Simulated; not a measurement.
Three rocksalt compounds, relaxed with r2SCAN in a PAW code. No spin polarisation and no zero-point or thermal motion.

| compound | a (Å) |
| --- | --- |
| LaSb | 6.563 |
| LuSb | 6.079 |
| LaAs | 6.204 |

(1) What is the misfit strain of a coherent LaSb film on LaAs?

(2) By Vegard's law, which share x of LuSb in (LaSb)₁₋ₓ(LuSb)ₓ matches the substrate?

Results:

(1) ε∥ = (a_sub − a_film)/a_film = (6.204 − 6.563)/6.563 = -5.47 %: the film is in compression in the plane. At this size it stays coherent for a few layers at most.

(2) (1 − x) × 6.563 + x × 6.079 = 6.204 gives x = (6.204 − 6.563)/(6.079 − 6.563) = 0.742.

Cost: 12 timed runs behind this (inputs of 2 atoms) took 1.8 to 13 s of wall time each (median 6.6 s), on 2 threads of Arm Neoverse N1 (where recorded). Some hosts were shared, so the times are rough. The program was a development build.
